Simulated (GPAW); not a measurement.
Runs of GPAW 26.7.0 on PtS. The structure is cubic, space group Fm-3m (No. 225). The conventional cell has a = 5.335 Å, b = 5.335 Å, c = 5.335 Å, α = 90.00°, β = 90.00°, γ = 90.00°. Around Pt (site symmetry m-3m) lie 6 S at 2.67 Å. S (site symmetry m-3m) has 6 Pt at 2.67 Å as nearest neighbours. The cell comes from a database or a generator and needn't be the stable form of this composition.

```csv
level,gap on the mesh (eV),pressure (GPa),relaxed volume (Å³/atom)
PBE+D3(BJ),none,-0.2,(b)
PBE+D3(BJ)+ATM,none,-0.2,(a)
PBE+D3M(BJ),none,0.0,14.75
PBE+D3,none,-0.1,15.85
PBE+D3(op),none,-0.1,15.77
PBE,none,-0.1,16.16
```

Alike in all rows: task relaxation of cell and atoms; potentials or basis GPAW PAW data sets (gpaw-data 1.2.1), pw; no spin polarisation; cell relaxed; k mesh 9 × 9 × 9; cutoff (eV) 600; smearing fermi-dirac 0.05 eV.

Task: Estimate the missing entries.

Result: (a) 15.71; (b) 15.61.

Caveats: the real-space grid changes only in steps as the cell moves; the volume moved by over 15 % at a fixed basis, so the end points are rough (some runs); pairwise dispersion overbinds metals, which lowers pressure and volume (some runs).

A k mesh can miss the band edges, and the runs leave out spin-orbit coupling on Pt.

A gap of «none» marks a metal or a gap under the smearing width.

Cost: 6 timed runs behind this (inputs of 2 atoms) needed 50 to 60 s of wall time each (median 55 s), on one thread of Intel Xeon 6975P-C (Granite Rapids). Among them: PBE+D3(BJ) cell relaxation, 50 s; PBE+D3 cell relaxation, 54 s; PBE cell relaxation, 60 s. Each time covers all that its run computed. The hosts were shared with other jobs, which can slow a run.
